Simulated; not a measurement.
# TlGaSe2: a short molecular-dynamics run

A trajectory of TlGaSe2, a randomly packed cell with 8 atoms that was not relaxed first: 20 steps of 1 fs under a Nosé-Hoover thermostat at 2000 K.

Program: an electronic-structure code. Level of theory: DFT PBE, plane waves, PAW, scalar-relativistic, no spin polarisation. These are calculated values, not measurements.

### 1 Starting point

The cell holds 8 atoms (Ga2Se4Tl2): a = 6.140 Å, b = 6.060 Å, c = 6.428 Å, α = 86.27°, β = 90.71°, γ = 85.33°.

As a file:

```xyz
8
Lattice="6.1325 -0.3013 0.0128 0.7877 5.9998 0.3197 -0.0885 0.0920 6.4272" Properties=species:S:1:pos:R:3 pbc="T T T"
Tl    2.1966    5.4290    1.7552
Tl    5.3880    1.7380    1.8346
Ga    3.3160    0.8575    5.4465
Ga    5.6542    2.9225    5.2403
Se    5.1481    4.7761    2.8708
Se    2.5236    3.8094    5.4815
Se    2.3405    2.3157    2.7059
Se    0.4895    0.4621    4.3489
```

### 2 Molecular dynamics

Input file input.yaml:

```yaml
crystal:
  lattice:
    - [6.132478, -0.301341, 0.012801]
    - [0.787733, 5.999809, 0.319697]
    - [-0.088519, 0.092001, 6.427218]
  atoms:
    - { symbol: Tl, position: [0.244104, 0.913632, 0.227163] }
    - { symbol: Tl, position: [0.84035, 0.327778, 0.267458] }
    - { symbol: Ga, position: [0.532682, 0.156822, 0.83855] }
    - { symbol: Ga, position: [0.866765, 0.518546, 0.787808] }
    - { symbol: Se, position: [0.739083, 0.826961, 0.404061] }
    - { symbol: Se, position: [0.341207, 0.639478, 0.820363] }
    - { symbol: Se, position: [0.336477, 0.396715, 0.4006] }
    - { symbol: Se, position: [0.080455, 0.070735, 0.672956] }
kpoints:
  mp_grid: { grid: [3, 3, 3] }
magnetization:
  spin_polarized: false
scf:
  occupations: { method: cold, width: 0.15 }
hamiltonian:
  pseudopotentials: { kind: paw }
  xc: pbe
basis:
  ecutwfc: 420
md:
  timestep: 1.0
  n_steps: 20
  ensemble: nvt_nose_hoover
  temperature: 2000.0
  initial_velocities: maxwell_boltzmann
  seed: 635000
```

Started as:

```
dft run input.yaml --threads 2 --pin off --max-ram 2560MiB --backend cpu --events-out ev --progress --plain --runs-dir out
```

The log of the run:

```text
Warning: md: disabling space-group detection — thermal motion breaks the input geometry's symmetry, so no spatial operation reduces the k-mesh or symmetrises the density; time reversal is kept, so that k and −k are solved as one point where they differ and the mesh holds both, and exact exchange and, on two spinor components, a DFT+U term hold to it where the run has them: on two components no moment then forms, and a state that bears one, which a typed moment (crystal.atoms[].spin; refused beside efield: under a hybrid functional) reaches, can lie lower, under hf by electronvolts; crystal.symmetry.detect: false (a key that needs symmetry detection or time reversal refuses this as the deck is read) with time_reversal: false beside it drops time reversal too
Warning: RAYON_NUM_THREADS=2 ignored (pool sized by the plan → 2); use --threads N
Engine: dft, aarch64-unknown-linux-gnu
Pseudopotentials: kind: paw
Pseudopotential: Tl, paw, valence charge 13, recommended cutoff 420 eV (normal), Tl.paw
Pseudopotential: Ga, paw, valence charge 13, recommended cutoff 420 eV (normal), Ga.paw
Pseudopotential: Se, paw, valence charge 16, recommended cutoff 420 eV (normal), Se.paw
Functional definition: PBE
  parameter kappa = 0.804
  parameter beta = 0.06672455060314922
  exchange = pbe_x(kappa = kappa, mu = beta*pi^2/3)
  correlation = pbe_c(beta = beta)
Crystal: 8 atoms, lattice volume = 237.843 Å³
Basis set: ecut = 420 eV, 4633 PW (Γ), exchange–correlation on 90×90×90 points (8 copies of the dense FFT grid, shifted against one another)
Bands: 70, of which v1, the nominal top of the filled ones, is band 58 counted from 1 (57 counted from 0)
Symmetry: 1 space group operations
k-points: 14 of 27 (time reversal used)
Non-local potential: Tl, projectors of the file, l = 0: 2, l = 1: 2, l = 2: 2, l = 3: 1
Non-local potential: Ga, projectors of the file, l = 0: 2, l = 1: 2, l = 2: 3, l = 3: 1
Non-local potential: Se, projectors of the file, l = 0: 2, l = 1: 2, l = 2: 3, l = 3: 1
PAW form: soft (Blöchl's): semilocal exchange-correlation on the pseudo side does not see the compensation charge
PAW one-centre angular grid: Tl, 590 points (default); XC on 64 Gauss nodes
PAW one-centre angular grid: Ga, 590 points (default); XC on 64 Gauss nodes
PAW one-centre angular grid: Se, 590 points (default); XC on 64 Gauss nodes
Initial density: superposition of atomic densities (neutral atoms: chi_scale 0, normalization atom), corrected by the library's trained network
Initial wavefunctions: pseudopotential atomic-orbital guess
Functional: x = pbe(κ = 0.804, μ = 0.2195149727645171), c = pbe(β = 0.06672455060314922)
SCF iter   1: F=—  HF=-52329.818187 eV  |F-HF|=—  |Δ(HF+E_count)|=         —  Δρ=3.40e-3  dr2=6.84e-2  ethr=1.77e-3  ⟨swp⟩=6.1  Hψ=3435  notcnv=0
preconditioner: auto → LDOS  [metal: Δε(μ)=0.045 eV  Ē_g=12.097 eV  σ=0.150 eV  W_gap=0.18  n_scr=64 (ndim 8)  ℏωp=21.0 eV  f_vac=0.039  D(μ)=7.22/eV (n_scr^D=50)  β→1.0]
SCF iter   2: F=—  HF=-52329.808612 eV  |F-HF|=—  |Δ(HF+E_count)|=   9.57e-3  S|Δr|=    0.00e0  Δρ=1.92e-3  dr2=1.29e-2  ethr=5.89e-5  ⟨swp⟩=2.0  Hψ=1488  notcnv=0
SCF iter   3: F=—  HF=-52329.806022 eV  |F-HF|=—  |Δ(HF+E_count)|=   2.59e-3  S|Δr|=    0.00e0  Δρ=7.10e-4  dr2=2.83e-3  ethr=1.11e-5  ⟨swp⟩=2.0  Hψ=1467  notcnv=0
SCF iter   4: F=—  HF=-52329.805433 eV  |F-HF|=—  |Δ(HF+E_count)|=   5.89e-4  S|Δr|=    0.00e0  Δρ=2.17e-4  dr2=3.27e-4  ethr=2.44e-6  ⟨swp⟩=2.1  Hψ=1445  notcnv=0
SCF iter   5: F=—  HF=-52329.805402 eV  |F-HF|=—  |Δ(HF+E_count)|=   3.11e-5  S|Δr|=    0.00e0  Δρ=9.53e-5  dr2=4.92e-5  ethr=2.82e-7  ⟨swp⟩=2.0  Hψ=1463  notcnv=0
SCF iter   6: F=—  HF=-52329.805385 eV  |F-HF|=—  |Δ(HF+E_count)|=   1.69e-5  S|Δr|=    0.00e0  Δρ=4.63e-5  dr2=1.38e-5  ethr=4.24e-8  ⟨swp⟩=2.0  Hψ=1142  notcnv=0
SCF iter   7: F=—  HF=-52329.805382 eV  |F-HF|=—  |Δ(HF+E_count)|=   3.42e-6  S|Δr|=    0.00e0  Δρ=1.57e-5  dr2=1.66e-6  ethr=1.19e-8  ⟨swp⟩=2.0  Hψ=1213  notcnv=0
SCF iter   8: F=—  HF=-52329.805347 eV  |F-HF|=—  |Δ(HF+E_count)|=   3.48e-5  S|Δr|=    0.00e0  Δρ=5.82e-6  dr2=1.74e-7  ethr=1.43e-9  ⟨swp⟩=1.8  Hψ=963  notcnv=0
SCF iter   9: F=—  HF=-52329.805347 eV  |F-HF|=—  |Δ(HF+E_count)|=   2.82e-8  S|Δr|=    0.00e0  Δρ=2.01e-6  dr2=2.17e-8  ethr=1.50e-10  ⟨swp⟩=2.0  Hψ=1110  notcnv=0
SCF iter  10: F=-52329.805347 eV  HF=-52329.805347 eV  |F-HF|=4.41e-9  |Δ(HF+E_count)|=  4.37e-11  S|Δr|=    0.00e0  Δρ=9.64e-7  dr2=4.04e-9  ethr=6.90e-12  ⟨swp⟩=4.0  Hψ=3189  notcnv=0
SCF 1 converged in 10 iterations: F = -52329.805347 eV  dr2 = 4.04e-9
md step     0: t =     0.00 fs  T =  2000.0 K  F+E_penalty+E_count = -52329.80534720 eV  E_kin = 1.809640 eV  conserved = -52327.99570721 eV  (10 SCF iters)
Initial density: handed on by an earlier stage of this run
Initial wavefunctions: those handed on with the density
iter 1 solved again at ethr=1.24e-6 eV; its pass at ethr=3.10e-3 eV (dr2=1.44e-3 eV) is discarded
SCF iter   1: F=—  HF=-52329.798240 eV  |F-HF|=—  |Δ(HF+E_count)|=         —  Δρ=6.17e-4  dr2=1.44e-3  ethr=1.24e-6  ⟨swp⟩=2.0  Hψ=4416  notcnv=0
preconditioner: auto → LDOS  [metal: Δε(μ)=0.035 eV  Ē_g=12.093 eV  σ=0.150 eV  W_gap=0.17  n_scr=64 (ndim 8)  ℏωp=21.0 eV  f_vac=0.038  D(μ)=7.27/eV (n_scr^D=50)  β→1.0]
SCF iter   2: F=—  HF=-52329.798119 eV  |F-HF|=—  |Δ(HF+E_count)|=   1.22e-4  S|Δr|=    0.00e0  Δρ=4.02e-4  dr2=6.31e-4  ethr=1.24e-6  ⟨swp⟩=2.0  Hψ=1756  notcnv=0
SCF iter   3: F=—  HF=-52329.797936 eV  |F-HF|=—  |Δ(HF+E_count)|=   1.83e-4  S|Δr|=    0.00e0  Δρ=8.82e-5  dr2=5.62e-5  ethr=5.44e-7  ⟨swp⟩=2.0  Hψ=1504  notcnv=0
SCF iter   4: F=—  HF=-52329.797917 eV  |F-HF|=—  |Δ(HF+E_count)|=   1.83e-5  S|Δr|=    0.00e0  Δρ=4.53e-5  dr2=1.31e-5  ethr=4.84e-8  ⟨swp⟩=2.0  Hψ=1179  notcnv=0
SCF iter   5: F=—  HF=-52329.797913 eV  |F-HF|=—  |Δ(HF+E_count)|=   3.76e-6  S|Δr|=    0.00e0  Δρ=1.97e-5  dr2=2.48e-6  ethr=1.13e-8  ⟨swp⟩=2.0  Hψ=1355  notcnv=0
SCF iter   6: F=—  HF=-52329.797874 eV  |F-HF|=—  |Δ(HF+E_count)|=   3.94e-5  S|Δr|=    0.00e0  Δρ=8.28e-6  dr2=2.75e-7  ethr=2.14e-9  ⟨swp⟩=2.0  Hψ=1369  notcnv=0
SCF iter   7: F=—  HF=-52329.797874 eV  |F-HF|=—  |Δ(HF+E_count)|=   5.64e-8  S|Δr|=    0.00e0  Δρ=3.26e-6  dr2=4.71e-8  ethr=2.37e-10  ⟨swp⟩=2.0  Hψ=1470  notcnv=0
SCF iter   8: F=-52329.797874 eV  HF=-52329.797874 eV  |F-HF|=2.69e-9  |Δ(HF+E_count)|=   3.13e-9  S|Δr|=    0.00e0  Δρ=1.05e-6  dr2=4.43e-9  ethr=6.90e-12  ⟨swp⟩=2.6  Hψ=3365  notcnv=0
SCF 2 converged in 8 iterations: F = -52329.797874 eV  dr2 = 4.43e-9
md step     1: t =     1.00 fs  T =  1991.7 K  F+E_penalty+E_count = -52329.79787395 eV  E_kin = 1.802166 eV  conserved = -52327.99570847 eV  (8 SCF iters)
iter 1 solved again at ethr=1.23e-6 eV; its pass at ethr=3.10e-3 eV (dr2=1.43e-3 eV) is discarded
SCF iter   1: F=—  HF=-52329.790890 eV  |F-HF|=—  |Δ(HF+E_count)|=         —  Δρ=6.15e-4  dr2=1.43e-3  ethr=1.23e-6  ⟨swp⟩=2.0  Hψ=4416  notcnv=0
preconditioner: auto → LDOS  [metal: Δε(μ)=0.033 eV  Ē_g=12.094 eV  σ=0.150 eV  W_gap=0.15  n_scr=64 (ndim 8)  ℏωp=21.0 eV  f_vac=0.039  D(μ)=7.24/eV (n_scr^D=50)  β→1.0]
SCF iter   2: F=—  HF=-52329.790771 eV  |F-HF|=—  |Δ(HF+E_count)|=   1.18e-4  S|Δr|=    0.00e0  Δρ=4.01e-4  dr2=6.28e-4  ethr=1.23e-6  ⟨swp⟩=2.0  Hψ=1728  notcnv=0
SCF iter   3: F=—  HF=-52329.790589 eV  |F-HF|=—  |Δ(HF+E_count)|=   1.82e-4  S|Δr|=    0.00e0  Δρ=8.80e-5  dr2=5.59e-5  ethr=5.42e-7  ⟨swp⟩=2.0  Hψ=1503  notcnv=0
SCF iter   4: F=—  HF=-52329.790567 eV  |F-HF|=—  |Δ(HF+E_count)|=   2.19e-5  S|Δr|=    0.00e0  Δρ=4.53e-5  dr2=1.32e-5  ethr=4.82e-8  ⟨swp⟩=2.0  Hψ=1179  notcnv=0
SCF iter   5: F=—  HF=-52329.790568 eV  |F-HF|=—  |Δ(HF+E_count)|=   8.10e-7  S|Δr|=    0.00e0  Δρ=1.96e-5  dr2=2.48e-6  ethr=1.14e-8  ⟨swp⟩=2.0  Hψ=1355  notcnv=0
SCF iter   6: F=—  HF=-52329.790527 eV  |F-HF|=—  |Δ(HF+E_count)|=   4.10e-5  S|Δr|=    0.00e0  Δρ=8.22e-6  dr2=2.71e-7  ethr=2.13e-9  ⟨swp⟩=2.0  Hψ=1369  notcnv=0
SCF iter   7: F=—  HF=-52329.790527 eV  |F-HF|=—  |Δ(HF+E_count)|=   5.33e-8  S|Δr|=    0.00e0  Δρ=3.27e-6  dr2=4.74e-8  ethr=2.34e-10  ⟨swp⟩=2.0  Hψ=1470  notcnv=0
SCF iter   8: F=-52329.790527 eV  HF=-52329.790527 eV  |F-HF|=3.07e-9  |Δ(HF+E_count)|=   3.60e-9  S|Δr|=    0.00e0  Δρ=1.07e-6  dr2=4.76e-9  ethr=6.90e-12  ⟨swp⟩=2.7  Hψ=3365  notcnv=0
SCF 3 converged in 8 iterations: F = -52329.790527 eV  dr2 = 4.76e-9
md step     2: t =     2.00 fs  T =  1983.6 K  F+E_penalty+E_count = -52329.79052683 eV  E_kin = 1.794819 eV  conserved = -52327.99570948 eV  (8 SCF iters)
iter 1 solved again at ethr=1.19e-6 eV; its pass at ethr=3.10e-3 eV (dr2=1.38e-3 eV) is discarded
SCF iter   1: F=—  HF=-52329.783661 eV  |F-HF|=—  |Δ(HF+E_count)|=         —  Δρ=6.11e-4  dr2=1.40e-3  ethr=1.19e-6  ⟨swp⟩=1.0  Hψ=3114  notcnv=0
preconditioner: auto → LDOS  [metal: Δε(μ)=0.031 eV  Ē_g=12.096 eV  σ=0.150 eV  W_gap=0.14  n_scr=64 (ndim 8)  ℏωp=21.0 eV  f_vac=0.039  D(μ)=7.22/eV (n_scr^D=50)  β→1.0]
SCF iter   2: F=—  HF=-52329.783540 eV  |F-HF|=—  |Δ(HF+E_count)|=   1.21e-4  S|Δr|=    0.00e0  Δρ=3.95e-4  dr2=6.07e-4  ethr=1.19e-6  ⟨swp⟩=2.0  Hψ=1728  notcnv=0
SCF iter   3: F=—  HF=-52329.783369 eV  |F-HF|=—  |Δ(HF+E_count)|=   1.71e-4  S|Δr|=    0.00e0  Δρ=8.77e-5  dr2=5.54e-5  ethr=5.23e-7  ⟨swp⟩=2.1  Hψ=1506  notcnv=0
SCF iter   4: F=—  HF=-52329.783340 eV  |F-HF|=—  |Δ(HF+E_count)|=   2.91e-5  S|Δr|=    0.00e0  Δρ=4.53e-5  dr2=1.31e-5  ethr=4.78e-8  ⟨swp⟩=2.0  Hψ=1196  notcnv=0
SCF iter   5: F=—  HF=-52329.783336 eV  |F-HF|=—  |Δ(HF+E_count)|=   3.56e-6  S|Δr|=    0.00e0  Δρ=1.97e-5  dr2=2.47e-6  ethr=1.13e-8  ⟨swp⟩=2.0  Hψ=1353  notcnv=0
SCF iter   6: F=—  HF=-52329.783293 eV  |F-HF|=—  |Δ(HF+E_count)|=   4.25e-5  S|Δr|=    0.00e0  Δρ=8.45e-6  dr2=2.87e-7  ethr=2.13e-9  ⟨swp⟩=2.0  Hψ=1343  notcnv=0
SCF iter   7: F=—  HF=-52329.783293 eV  |F-HF|=—  |Δ(HF+E_count)|=   5.81e-8  S|Δr|=    0.00e0  Δρ=3.33e-6  dr2=5.09e-8  ethr=2.47e-10  ⟨swp⟩=2.0  Hψ=1467  notcnv=0
SCF iter   8: F=-52329.783293 eV  HF=-52329.783293 eV  |F-HF|=3.33e-9  |Δ(HF+E_count)|=   3.07e-9  S|Δr|=    0.00e0  Δρ=1.07e-6  dr2=5.07e-9  ethr=6.90e-12  ⟨swp⟩=2.6  Hψ=3365  notcnv=0
SCF 4 converged in 8 iterations: F = -52329.783293 eV  dr2 = 5.07e-9
md step     3: t =     3.00 fs  T =  1975.6 K  F+E_penalty+E_count = -52329.78329341 eV  E_kin = 1.787589 eV  conserved = -52327.99571044 eV  (8 SCF iters)
iter 1 solved again at ethr=1.18e-6 eV; its pass at ethr=3.10e-3 eV (dr2=1.37e-3 eV) is discarded
SCF iter   1: F=—  HF=-52329.776527 eV  |F-HF|=—  |Δ(HF+E_count)|=         —  Δρ=6.08e-4  dr2=1.38e-3  ethr=1.18e-6  ⟨swp⟩=1.0  Hψ=3115  notcnv=0
preconditioner: auto → LDOS  [metal: Δε(μ)=0.029 eV  Ē_g=12.098 eV  σ=0.150 eV  W_gap=0.14  n_scr=64 (ndim 8)  ℏωp=21.0 eV  f_vac=0.040  D(μ)=7.20/eV (n_scr^D=50)  β→1.0]
SCF iter   2: F=—  HF=-52329.776407 eV  |F-HF|=—  |Δ(HF+E_count)|=   1.20e-4  S|Δr|=    0.00e0  Δρ=3.95e-4  dr2=6.06e-4  ethr=1.18e-6  ⟨swp⟩=2.0  Hψ=1728  notcnv=0
SCF iter   3: F=—  HF=-52329.776234 eV  |F-HF|=—  |Δ(HF+E_count)|=   1.73e-4  S|Δr|=    0.00e0  Δρ=8.75e-5  dr2=5.51e-5  ethr=5.22e-7  ⟨swp⟩=2.0  Hψ=1503  notcnv=0
SCF iter   4: F=—  HF=-52329.776203 eV  |F-HF|=—  |Δ(HF+E_count)|=   3.06e-5  S|Δr|=    0.00e0  Δρ=4.53e-5  dr2=1.31e-5  ethr=4.75e-8  ⟨swp⟩=2.0  Hψ=1196  notcnv=0
SCF iter   5: F=—  HF=-52329.776201 eV  |F-HF|=—  |Δ(HF+E_count)|=   2.85e-6  S|Δr|=    0.00e0  Δρ=1.95e-5  dr2=2.45e-6  ethr=1.13e-8  ⟨swp⟩=2.0  Hψ=1353  notcnv=0
SCF iter   6: F=—  HF=-52329.776162 eV  |F-HF|=—  |Δ(HF+E_count)|=   3.84e-5  S|Δr|=    0.00e0  Δρ=8.33e-6  dr2=2.81e-7  ethr=2.11e-9  ⟨swp⟩=2.0  Hψ=1422  notcnv=0
SCF iter   7: F=—  HF=-52329.776162 eV  |F-HF|=—  |Δ(HF+E_count)|=   5.40e-8  S|Δr|=    0.00e0  Δρ=3.35e-6  dr2=5.15e-8  ethr=2.42e-10  ⟨swp⟩=2.0  Hψ=1437  notcnv=0
SCF iter   8: F=-52329.776162 eV  HF=-52329.776162 eV  |F-HF|=3.59e-9  |Δ(HF+E_count)|=   3.86e-9  S|Δr|=    0.00e0  Δρ=1.09e-6  dr2=5.31e-9  ethr=6.90e-12  ⟨swp⟩=2.6  Hψ=3365  notcnv=0
SCF 5 converged in 8 iterations: F = -52329.776162 eV  dr2 = 5.31e-9
md step     4: t =     4.00 fs  T =  1967.8 K  F+E_penalty+E_count = -52329.77616201 eV  E_kin = 1.780466 eV  conserved = -52327.99571137 eV  (8 SCF iters)
iter 1 solved again at ethr=6.68e-12 eV; its pass at ethr=3.10e-3 eV (dr2=7.74e-9 eV) is discarded
SCF iter   1: F=—  HF=-52329.769147 eV  |F-HF|=—  |Δ(HF+E_count)|=         —  Δρ=1.78e-6  dr2=7.75e-9  ethr=6.68e-12  ⟨swp⟩=2.0  Hψ=2433  notcnv=0  defer=15
preconditioner: auto → LDOS  [metal: Δε(μ)=0.025 eV  Ē_g=12.100 eV  σ=0.150 eV  W_gap=0.12  n_scr=64 (ndim 8)  ℏωp=21.0 eV  f_vac=0.040  D(μ)=7.19/eV (n_scr^D=50)  β→1.0]
SCF iter   2: F=-52329.769122 eV  HF=-52329.769122 eV  |F-HF|=1.16e-9  |Δ(HF+E_count)|=   2.51e-5  S|Δr|=    0.00e0  Δρ=5.57e-7  dr2=1.51e-9  ethr=6.68e-12  ⟨swp⟩=4.0  Hψ=3148  notcnv=0
SCF 6 converged in 2 iterations: F = -52329.769122 eV  dr2 = 1.51e-9
md step     5: t =     5.00 fs  T =  1960.0 K  F+E_penalty+E_count = -52329.76912163 eV  E_kin = 1.773439 eV  conserved = -52327.99571230 eV  (2 SCF iters)
SCF iter   1: F=—  HF=-52329.762162 eV  |F-HF|=—  |Δ(HF+E_count)|=         —  Δρ=3.11e-6  dr2=8.45e-9  ethr=6.90e-11  ⟨swp⟩=2.1  Hψ=1811  notcnv=0  defer=19
preconditioner: auto → LDOS  [metal: Δε(μ)=0.024 eV  Ē_g=12.102 eV  σ=0.150 eV  W_gap=0.11  n_scr=64 (ndim 8)  ℏωp=21.0 eV  f_vac=0.041  D(μ)=7.18/eV (n_scr^D=50)  β→1.0]
```

(Part 1 of 2 ends here.)

Run time: the run behind this (8 atoms in its input) needed 5.1 min on 2 threads (processor not recorded). The program was a development build.
